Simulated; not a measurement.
Run on ZrN (rocksalt type): DFT, PBE, PAW with the program's default frozen-core files, scalar-relativistic. This run: bulk cell relaxed.

The start is a guessed cell of a prototype that needn't be stable.

Command: `dft run input.yaml --threads 1 --pin off --max-ram 3584MiB --backend cpu --events-out ev --progress --plain --runs-dir out` It took 13 s on 1 thread of Intel(R) Xeon(R) 6975P-C (Granite Rapids), with other jobs on the host, peak memory 0.42 GiB.

```yaml
crystal:
  lattice:
    - [0.0, 2.15443469, 2.15443469]
    - [2.15443469, 0.0, 2.15443469]
    - [2.15443469, 2.15443469, 0.0]
  atoms:
    - { symbol: Zr, position: [0.0, 0.0, 0.0] }
    - { symbol: "N", position: [0.5, 0.5, 0.5] }
kpoints:
  mp_grid: { grid: [17, 17, 17] }
scf:
  occupations: { method: fermi_dirac, width: 0.05 }
hamiltonian:
  xc: pbe
  pseudopotentials: { kind: paw }
output:
  forces: true
  stress: true
  write_density: true
  write_potential: true
  elf: true
  volumetric_format: npy
relax:
  f_tol: 0.005
  max_steps: 40
  cell: {}
```

Output:

```
Engine: dft
Pseudopotentials: kind: paw
Pseudopotential: Zr, paw, valence charge 12, recommended cutoff 420 eV (normal), Zr.paw
Pseudopotential: N, paw, valence charge 5, recommended cutoff 420 eV (normal), N.paw
Functional definition: PBE
  parameter kappa = 0.804
  parameter beta = 0.06672455060314922
  exchange = pbe_x(kappa = kappa, mu = beta*pi^2/3)
  correlation = pbe_c(beta = beta)
Crystal: 2 atoms, lattice volume = 20.000 Å³
Basis set: ecut = 420 eV, 387 PW (Γ), exchange–correlation on 48×48×48 points (8 copies of the dense FFT grid, shifted against one another)
Bands: 13, of which v1, the nominal top of the filled ones, is band 9 counted from 1 (8 counted from 0)
Symmetry: 48 space group operations
Space group: Fm-3m (ITA 225), of the structure as read, at distance tolerance 2.7e-5 Å
k-points: 165 of 4913
Non-local potential: Zr, projectors of the file, l = 0: 3, l = 1: 2, l = 2: 2, l = 3: 2
Non-local potential: N, projectors of the file, l = 0: 2, l = 1: 2, l = 2: 1
PAW form: soft (Blöchl's): semilocal exchange-correlation on the pseudo side does not see the compensation charge
PAW one-centre angular grid: Zr, 590 points (default); XC on 64 Gauss nodes
PAW one-centre angular grid: N, 110 points (default); XC on 64 Gauss nodes
Initial density: superposition of atomic densities (neutral atoms: chi_scale 0, normalization atom), corrected by the library's trained network
Initial wavefunctions: pseudopotential atomic-orbital guess
Functional: x = pbe(κ = 0.804, μ = 0.2195149727645171), c = pbe(β = 0.06672455060314922)
SCF iter   1: F=—  HF=-4570.501294 eV  |F-HF|=—  |Δ(HF+E_count)|=         —  Δρ=4.54e-3  dr2=5.16e-3  ethr=1.77e-3  ⟨swp⟩=5.1  Hψ=11017  notcnv=0
preconditioner: auto → none  [metal: Δε(μ)=0.078 eV  Ē_g=20.090 eV  σ=0.050 eV  W_gap=0.36  n_scr=8 (ndim 8)  ℏωp=32.2 eV  f_vac=0.000  D(μ)=0.53/eV (n_scr^D=0)  sad-step TF]
SCF iter   2: F=—  HF=-4570.500458 eV  |F-HF|=—  |Δ(HF+E_count)|=   8.36e-4  Δρ=3.08e-3  dr2=2.47e-3  ethr=3.04e-5  ⟨swp⟩=1.2  Hψ=3490  notcnv=0
SCF iter   3: F=—  HF=-4570.499810 eV  |F-HF|=—  |Δ(HF+E_count)|=   6.49e-4  Δρ=6.89e-4  dr2=8.57e-5  ethr=1.46e-5  ⟨swp⟩=2.4  Hψ=2986  notcnv=0
SCF iter   4: F=—  HF=-4570.499787 eV  |F-HF|=—  |Δ(HF+E_count)|=   2.24e-5  Δρ=1.59e-4  dr2=2.02e-6  ethr=5.04e-7  ⟨swp⟩=2.1  Hψ=2549  notcnv=0
SCF iter   5: F=—  HF=-4570.499786 eV  |F-HF|=—  |Δ(HF+E_count)|=   1.29e-6  Δρ=3.33e-5  dr2=1.20e-7  ethr=1.19e-8  ⟨swp⟩=2.7  Hψ=3601  notcnv=0
SCF iter   6: F=-4570.499786 eV  HF=-4570.499786 eV  |F-HF|=4.63e-10  |Δ(HF+E_count)|=   5.17e-8  Δρ=2.81e-6  dr2=8.29e-10  ethr=5.88e-10  ⟨swp⟩=7.3  Hψ=10675  notcnv=0
SCF 1 converged in 6 iterations: F = -4570.499786 eV  dr2 = 8.29e-10
  greatest PAW one-centre occupation: 0.996 electrons in one spin orbital (limit 2), on the Zr atom at site 0 (counted from 0), in its partial waves of l = 0
relax step   1: F+E_penalty+E_count = -4570.49978589 eV  Δ(F+E_penalty+E_count) = +0.000e0 eV  max|allowed force component| = 6.377e-30 eV/Å  Δτ_max = 0.0000 Å  P = +72.528 GPa  Ω = 20.000 Å³  (6 SCF iters, dr2 threshold 1.00e-7 eV, accepted)
Crystal: 2 atoms, lattice volume = 23.070 Å³
Basis set: ecut = 420 eV, 459 PW (Γ), exchange–correlation on 48×48×48 points (8 copies of the dense FFT grid, shifted against one another)
Initial density: handed on by an earlier stage of this run
Initial wavefunctions: those handed on with the density
iter 1 solved again at ethr=1.21e-3 eV; its pass at ethr=3.10e-3 eV (dr2=2.06e-1 eV) is discarded
SCF iter   1: F=—  HF=-4571.295370 eV  |F-HF|=—  |Δ(HF+E_count)|=         —  Δρ=2.88e-2  dr2=2.06e-1  ethr=1.21e-3  ⟨swp⟩=1.0  Hψ=14149  notcnv=0
preconditioner: auto → none  [metal: Δε(μ)=0.025 eV  Ē_g=19.060 eV  σ=0.050 eV  W_gap=0.12  n_scr=8 (ndim 8)  ℏωp=29.9 eV  f_vac=0.000  D(μ)=0.61/eV (n_scr^D=0)]
SCF iter   2: F=—  HF=-4571.251466 eV  |F-HF|=—  |Δ(HF+E_count)|=   4.39e-2  Δρ=8.13e-3  dr2=1.99e-2  ethr=1.21e-3  ⟨swp⟩=2.2  Hψ=3396  notcnv=0
SCF iter   3: F=—  HF=-4571.247175 eV  |F-HF|=—  |Δ(HF+E_count)|=   4.29e-3  Δρ=1.27e-3  dr2=2.90e-4  ethr=1.17e-4  ⟨swp⟩=2.0  Hψ=3444  notcnv=0
SCF iter   4: F=—  HF=-4571.247159 eV  |F-HF|=—  |Δ(HF+E_count)|=   1.67e-5  Δρ=2.05e-4  dr2=6.41e-6  ethr=1.71e-6  ⟨swp⟩=1.9  Hψ=2721  notcnv=0
SCF iter   5: F=—  HF=-4571.247156 eV  |F-HF|=—  |Δ(HF+E_count)|=   2.76e-6  Δρ=1.61e-5  dr2=2.21e-8  ethr=3.77e-8  ⟨swp⟩=2.6  Hψ=3351  notcnv=0
SCF iter   6: F=-4571.247156 eV  HF=-4571.247156 eV  |F-HF|=2.00e-11  |Δ(HF+E_count)|=   2.80e-8  Δρ=8.04e-7  dr2=4.31e-11  ethr=1.30e-10  ⟨swp⟩=4.8  Hψ=11053  notcnv=0
SCF 2 converged in 6 iterations: F = -4571.247156 eV  dr2 = 4.31e-11
relax step   2: F+E_penalty+E_count = -4571.24715596 eV  Δ(F+E_penalty+E_count) = -7.474e-1 eV  max|allowed force component| = 2.419e-29 eV/Å  Δτ_max = 0.0000 Å  P = +12.980 GPa  Ω = 23.070 Å³  energy of the carried Pulay correction = -8.674e-3 eV  (6 SCF iters, dr2 threshold 2.00e-7 eV, accepted)
Crystal: 2 atoms, lattice volume = 23.867 Å³
iter 1 solved again at ethr=4.83e-5 eV; its pass at ethr=3.10e-3 eV (dr2=8.21e-3 eV) is discarded
SCF iter   1: F=—  HF=-4571.285887 eV  |F-HF|=—  |Δ(HF+E_count)|=         —  Δρ=5.61e-3  dr2=8.18e-3  ethr=4.83e-5  ⟨swp⟩=1.0  Hψ=13705  notcnv=0
preconditioner: auto → none  [metal: Δε(μ)=0.039 eV  Ē_g=18.894 eV  σ=0.050 eV  W_gap=0.19  n_scr=8 (ndim 8)  ℏωp=29.4 eV  f_vac=0.000  D(μ)=0.69/eV (n_scr^D=0)]
SCF iter   2: F=—  HF=-4571.284154 eV  |F-HF|=—  |Δ(HF+E_count)|=   1.73e-3  Δρ=1.51e-3  dr2=7.26e-4  ethr=4.81e-5  ⟨swp⟩=2.0  Hψ=2503  notcnv=0
SCF iter   3: F=—  HF=-4571.284003 eV  |F-HF|=—  |Δ(HF+E_count)|=   1.51e-4  Δρ=2.52e-4  dr2=1.28e-5  ethr=4.27e-6  ⟨swp⟩=2.1  Hψ=2527  notcnv=0
SCF iter   4: F=—  HF=-4571.284002 eV  |F-HF|=—  |Δ(HF+E_count)|=   1.12e-6  Δρ=3.61e-5  dr2=1.61e-7  ethr=7.50e-8  ⟨swp⟩=2.2  Hψ=2735  notcnv=0
iter 5 did not close the SCF: its close was put off for the readings that it lacked (scf_convergence_deferred on its scf_iter line)
SCF iter   5: F=-4571.284002 eV  HF=-4571.284002 eV  |F-HF|=8.83e-10  |Δ(HF+E_count)|=   7.00e-8  Δρ=2.95e-6  dr2=7.39e-10  ethr=9.49e-10  ⟨swp⟩=2.3  Hψ=3398  notcnv=0
SCF iter   6: F=-4571.284002 eV  HF=-4571.284002 eV  |F-HF|=9.09e-13  |Δ(HF+E_count)|=  9.35e-10  Δρ=1.50e-7  dr2=3.04e-12  ethr=4.35e-12  ⟨swp⟩=4.0  Hψ=10245  notcnv=0
[... lines left out ...]
iter 4 did not close the SCF: its close was put off for the readings that it lacked (scf_convergence_deferred on its scf_iter line)
SCF iter   4: F=-4571.312383 eV  HF=-4571.312383 eV  |F-HF|=4.55e-12  |Δ(HF+E_count)|=   1.19e-9  Δρ=1.98e-7  dr2=2.92e-12  ethr=1.00e-12  ⟨swp⟩=2.5  Hψ=3355  notcnv=0
iter 5 did not close the SCF: its close was put off for the readings that it lacked (scf_convergence_deferred on its scf_iter line)
SCF iter   5: F=-4571.312383 eV  HF=-4571.312383 eV  |F-HF|=9.09e-13  |Δ(HF+E_count)|=  5.46e-12  Δρ=4.08e-8  dr2=1.76e-13  ethr=1.00e-12  ⟨swp⟩=1.0  Hψ=2145  notcnv=0
iter 6 did not close the SCF: its close was put off for the readings that it lacked (scf_convergence_deferred on its scf_iter line)
SCF iter   6: F=-4571.312383 eV  HF=-4571.312383 eV  |F-HF|=0.00e0  |Δ(HF+E_count)|=  9.09e-13  Δρ=3.13e-9  dr2=8.15e-16  ethr=1.00e-12  ⟨swp⟩=1.0  Hψ=2145  notcnv=0
iter 7 did not close the SCF: its close was put off for the readings that it lacked (scf_convergence_deferred on its scf_iter line)
SCF iter   7: F=-4571.312383 eV  HF=-4571.312383 eV  |F-HF|=0.00e0  |Δ(HF+E_count)|=    0.00e0  Δρ=6.01e-10  dr2=5.29e-17  ethr=1.00e-12  ⟨swp⟩=1.0  Hψ=2145  notcnv=0
SCF iter   8: F=-4571.312383 eV  HF=-4571.312383 eV  |F-HF|=9.09e-13  |Δ(HF+E_count)|=  9.09e-13  Δρ=9.90e-11  dr2=1.34e-18  ethr=1.00e-12  ⟨swp⟩=1.6  Hψ=5074  notcnv=0
SCF 9 converged in 8 iterations: F = -4571.312383 eV  dr2 = 1.34e-18
relax step   9: F+E_penalty+E_count = -4571.31238336 eV  Δ(F+E_penalty+E_count) = -3.228e-4 eV  max|allowed force component| = 6.278e-30 eV/Å  Δτ_max = 0.0000 Å  P = +0.005 GPa  Ω = 24.250 Å³  stress off target by 5.12e-3 GPa  SCF on the basis re-selected at this cell (its energy is not comparable with the rows above)  (8 SCF iters)
basis re-selected at this cell: Δ(F+E_penalty+E_count) = -3.228e-4 eV, ΔP = +0.005 GPa vs the last step (what re-selecting the basis moved, of the pressure what is left beyond the Pulay correction that the steps carried, after the strain that the cell walked since its last selection, with what the two solves' SCF thresholds leave and, on support functions, any second-order correction that the steps lacked; it is no measure of the basis error at this ecutwfc). This SCF's stress stands 5.12e-3 GPa from its target on what of the cell is left free (relax.cell.stress_tol is 5.00e-2 GPa) and its largest allowed force component is 6.28e-30 eV/Å (relax.f_tol is 5.00e-3 eV/Å): within both
SCF converged after 8 iterations
Free energy (F): -4571.312383 eV
Harris-Foulkes:  -4571.312383 eV  (|F-HF|=9.09e-13)
Internal energy: -4571.306462 eV  (E = F + TS)
E sigma→0 (E₀):  -4571.309423 eV
Entropy (-TS):   -0.005922 eV (-2.961 meV/atom)
Fermi energy:    17.584349 eV
--- Per-component energies (eV) ---
  E_band       = -27.961805
  E_kinetic    = 467.150647
  E_local      = -626.541704  (includes V_loc(G=0)·N_el)
  E_nonlocal   = 123.149901
  E_hartree    = 188.578152
  E_xc         = -224.166880
  E_vxc        = -270.611080  (∫ρ·V_xc dr)
  E_paw        = -3080.403558  (= ΣΔE_a)
  E_vpaw       = -98.265992  (= ΣTr[D̂ρ^β])
  E_aug_tail   = 0.000118  (compensation charges beyond the density's cutoff)
  E_ewald      = -1419.073139
  E_smearing   = -0.005922  (= −TS)
  E_closure    = 0.000000  (closes the sum)
  Σ components = -4571.312383   (vs F -4571.312383, Δ=0.00e0)
--- Forces (eV/Å), atoms counted from 1 ---
  atom   1  Zr    -0.00000000     0.00000000     0.00000000
  atom   2  N      0.00000000     0.00000000     0.00000000
  max |Σ_I F_I| component: 1.06e-29 eV/Å
--- Stress (GPa, compression-positive) ---
        0.005125      -0.000000      -0.000000
       -0.000000       0.005125       0.000000
       -0.000000       0.000000       0.005125
  P = ⅓ Tr σ = 0.0051 GPa (0.051 kbar)
--- Band table (eV; the first three rows and the last of 165) ---
  k-point 0: bands = ["-32.0396", "-9.6685", "-9.6685", "-9.6685", "1.3064", "14.9123", "14.9123", "14.9123", "17.1663", "17.1663", "17.1663", "19.1322", "19.1322"]
  k-point 1: bands = ["-32.0351", "-9.7114", "-9.6716", "-9.6716", "1.3763", "14.6019", "14.7022", "14.7022", "17.2739", "17.2739", "17.2765", "19.3923", "19.3923"]
  k-point 2: bands = ["-32.0219", "-9.8321", "-9.6806", "-9.6806", "1.5766", "13.8844", "14.2167", "14.2167", "17.4922", "17.5536", "17.5536", "20.0670", "20.0670"]
  k-point 164: bands = ["-31.8582", "-10.3397", "-10.2713", "-10.0620", "2.4413", "12.1146", "12.8064", "12.8347", "18.2819", "18.8946", "22.0226", "22.1461", "23.4673"]
--- Relaxed structure (7 steps of the walk, 7 accepted, 2 SCFs on fresh bases) ---
  F+E_penalty+E_count = -4571.31238336 eV   max|allowed force component| = 6.278e-30 eV/Å   (the final SCF, on the basis selected at the relaxed cell)
  cell:  # Å, volume = 24.2501 Å³
    - [-7.430087421405952e-34, 2.297354757743505, 2.297354757743505]
    - [2.297354757743505, 3.189583469810618e-33, 2.297354757743505]
    - [2.297354757743505, 2.297354757743505, -1.4685021429181121e-33]
  atoms:
    - { symbol: Zr, position: [-2.793554663848863e-35, 2.6073176862588493e-35, 2.979791641438351e-35] }
    - { symbol: N, position: [0.5, 0.5, 0.5] }
```

Next run, as changes to the input before:

```diff
   lattice:
-    - [0.0, 2.15443469, 2.15443469]
-    - [2.15443469, 0.0, 2.15443469]
-    - [2.15443469, 2.15443469, 0.0]
+    - [3.248950256, 0.0, 0.0]
+    - [0.0, 3.248950256, 0.0]
+    - [0.0, 0.0, 16.0]
   atoms:
-    - { symbol: Zr, position: [0.0, 0.0, 0.0] }
-    - { symbol: "N", position: [0.5, 0.5, 0.5] }
+    - { symbol: Zr, position: [0.25, 0.25, 0.5] }
+    - { symbol: "N", position: [0.75, 0.75, 0.5] }
 kpoints:
-  mp_grid: { grid: [17, 17, 17] }
+  mp_grid: { grid: [10, 10, 1] }
 scf:
   stress: true
-  write_density: true
-  write_potential: true
-  elf: true
-  volumetric_format: npy
-relax:
-  f_tol: 0.005
-  max_steps: 40
-  cell: {}
+  eigenvalues: true
+  populations: true
+efield:
+  axis: 3
+  amplitude: 0
+  dipole_correction: true
```

Command: `dft run input.yaml --threads 1 --pin off --max-ram 3584MiB --backend cpu --events-out ev --progress --plain --runs-dir out` It took 3.2 s on 1 thread of Intel(R) Xeon(R) 6975P-C (Granite Rapids), with other jobs on the host, peak memory 0.42 GiB.

Results part of the output:

```
SCF 1 converged in 7 iterations: F = -4568.945820 eV  dr2 = 4.71e-8
  greatest PAW one-centre occupation: 0.995 electrons in one spin orbital (limit 2), on the Zr atom at site 0 (counted from 0), in its partial waves of l = 0
SCF converged after 7 iterations
Free energy (F): -4568.945820 eV
Harris-Foulkes:  -4568.945820 eV  (|F-HF|=8.11e-9)
Internal energy: -4568.930892 eV  (E = F + TS)
E sigma→0 (E₀):  -4568.938356 eV
Entropy (-TS):   -0.014928 eV (-7.464 meV/atom)
Fermi energy:    -0.595240 eV
Dipole field:    D = 0.000001 V/Å  (p = 0.000001 e·Å, saw-weighted, corrected)
Work function:   Φ+ = 3.7609 eV   Φ− = 3.7610 eV
Levels:          The Fermi level and band energies are counted from a zero that moves with the ramp; work functions are not
--- Per-component energies (eV) ---
  E_band       = -327.789514
  E_kinetic    = 454.492893
  E_local      = -5976.846396  (includes V_loc(G=0)·N_el)
  E_nonlocal   = 123.676129
  E_hartree    = 2715.883547
  E_xc         = -218.804484
  E_vxc        = -263.244352  (∫ρ·V_xc dr)
  E_paw        = -3079.822511  (= ΣΔE_a)
  E_vpaw       = -97.646952  (= ΣTr[D̂ρ^β])
  E_aug_tail   = 0.000111  (compensation charges beyond the density's cutoff)
  E_efield     = 0.000000  (sawtooth field / dipole correction)
  E_vefield    = 0.000000  (∫n·V_field dr)
  E_ewald      = 1412.489820
  E_smearing   = -0.014928  (= −TS)
  E_closure    = -0.000000  (closes the sum)
  Σ components = -4568.945820   (vs F -4568.945820, Δ=0.00e0)
--- Forces (eV/Å), atoms counted from 1 ---
  atom   1  Zr     0.00000000     0.00000000    -0.00000060
  atom   2  N      0.00000000     0.00000000    -0.00000072
  max |Σ_I F_I| component: 1.32e-6 eV/Å
--- Stress (GPa, compression-positive) ---
       -6.456434       0.000000       0.000000
        0.000000      -6.456434       0.000000
        0.000000       0.000000      -0.000316
  P = ⅓ Tr σ = -4.3044 GPa (-43.044 kbar)
--- Band table (eV; the first three rows and the last of 21) ---
  k-point 0: bands = ["-50.6201", "-28.8094", "-28.3028", "-28.3028", "-15.0131", "-3.6323", "-2.3429", "-2.3429", "-2.2314", "-1.4122", "1.3340", "1.3340", "1.7550"]
  k-point 1: bands = ["-50.6161", "-28.8048", "-28.3581", "-28.2961", "-14.8968", "-3.7003", "-3.2086", "-2.7716", "-1.4843", "-1.3160", "1.3472", "1.3665", "1.8829"]
  k-point 2: bands = ["-50.6057", "-28.7928", "-28.4998", "-28.2784", "-14.5835", "-4.2740", "-3.8806", "-3.5959", "-1.0449", "-0.5371", "1.4534", "1.4729", "2.1882"]
  k-point 20: bands = ["-50.5380", "-28.7186", "-28.7124", "-28.7124", "-14.7143", "-3.4194", "-3.4194", "-2.4584", "-0.8626", "-0.8626", "0.6775", "3.8593", "4.2458"]
--- Löwdin populations: 2 sites ---
  site symbol       q [e]
     0     Zr     11.1012
     1      N      5.8254
  spilling = 0.004317 (of n_electrons = 17.000000)
```

Next run (no images along the normal), as changes to the input before:

```diff
+  periodic: [true, true, false]
 kpoints:
   eigenvalues: true
-  populations: true
-efield:
-  axis: 3
-  amplitude: 0
-  dipole_correction: true
+  write_density: true
+  write_potential: true
+  elf: true
+  volumetric_format: npy
```

Command: `dft run input.yaml --threads 1 --pin off --max-ram 3584MiB --backend cpu --events-out ev --progress --plain --runs-dir out` It took 3.8 s on 1 thread of Intel(R) Xeon(R) 6975P-C (Granite Rapids) (shared host), peak memory 0.51 GiB.

Results part of the output:

```
Warning: crystal.periodic: the lattice vector that does not repeat stood 0.000° off the slab's normal, 16.000 Å along it as the deck builds it. The run solves the slab on a vector along the normal, 23.800 Å long, with every atom where it was (on the deck's vector they left 16.00 Å outside them, and the widest stretch free of ions among them is 0.00 Å). A fractional position that the run reports is
SCF 1 converged in 7 iterations: F = -4568.945807 eV  dr2 = 7.99e-8
  greatest PAW one-centre occupation: 0.995 electrons in one spin orbital (limit 2), on the Zr atom at site 0 (counted from 0), in its partial waves of l = 0
WARN: The input density's exchange-correlation potential varies sharply where the density is thin. Do not read a vacuum level from v_tot or v_xc, or from such a field of the output density. On a cell that repeats whose density bears no net charge and no dipole along the vacuum's axis use v_es (v_loc + v_h of the components); under efield.dipole_correction with no amplitude use v_es + v_field, which holds any external_charges[].barrier, or the levels of the report's work_function block, which leave it out; under a non-zero efield.amplitude the vacuum is tilted and has no level; on a cell that repeats and bears such a dipole with no correction it is tilted too, and efield.dipole_correction with no amplitude gives each side of its ramp a level where efield: is served; in a cell that repeats whose density bears a net charge (total_charge, or a fill off its count) it is curved and has none; of a slab under crystal.periodic whose density bears no net charge use v_es, which has a level on each side, short of where the two are joined; of another it falls or rises all the way out and has none; of a slab beside external_charges read slab_vacuum_level instead, which it has where they leave it neutral. The grid or the basis barely resolves most such structure, and the values can differ between equally converged runs; as a rule a tighter scf.convergence.dr2_threshold does not remove it. Where the density itself ripples (under the LDA too) a higher basis.ecutwfc lessens it. The files hold the spikes' plane waves up to the density's cutoff. Files: v_tot and the like, and their columns of v_z.tsv (output.write_potential); v_xc and the like, and their columns of v_comp_z.tsv (output.write_potential_components); where files of the output density stand in their place, no point of their own thin density is over the threshold below, and this is of outcome.potential() and, of a run that writes arrays (npy), the arrays of these names. Measured: with its Gaussian average of σ = 0.25 Å subtracted twice, the exchange-correlation potential is over 0.1 eV at 67 of the grid points where the equally averaged density (valence and model cores) is under 1e-3 e/Å³, and 0.280 eV at the most among them, at an averaged density of 4.3e-7 e/Å³. See output.write_potential in the manual, Limitations
SCF converged after 7 iterations
Free energy (F): -4568.945807 eV
Harris-Foulkes:  -4568.945807 eV  (|F-HF|=5.63e-8)
Internal energy: -4568.930878 eV  (E = F + TS)
E sigma→0 (E₀):  -4568.938342 eV
[... lines left out ...]
        0.000000     -10.330634       0.000000
        0.000000       0.000000       0.000000
  P = ½ c Tr σ = -10.3306 N/m
--- Band table (eV; the first three rows and the last of 21) ---
  k-point 0: bands = ["-53.7857", "-31.9748", "-31.4683", "-31.4683", "-18.1784", "-6.7976", "-5.5081", "-5.5081", "-5.3967", "-4.5775", "-1.8314", "-1.8314", "-1.4189"]
  k-point 1: bands = ["-53.7817", "-31.9702", "-31.5236", "-31.4616", "-18.0620", "-6.8656", "-6.3739", "-5.9368", "-4.6497", "-4.4812", "-1.8184 (-1.8184°)", "-1.7989", "-1.2899"]
  k-point 2: bands = ["-53.7713", "-31.9582", "-31.6653", "-31.4439", "-17.7488", "-7.4393", "-7.0459", "-6.7612", "-4.2101", "-3.7024", "-1.7119", "-1.6926", "-0.9825"]
  k-point 20: bands = ["-53.7035", "-31.8841", "-31.8780", "-31.8780", "-17.8795", "-6.5846", "-6.5846", "-5.6237", "-4.0279", "-4.0279", "-2.4878", "0.6939", "1.0804"]
  ° read free of the cell's end (the report's vacuum.weakly_bound_levels)
```
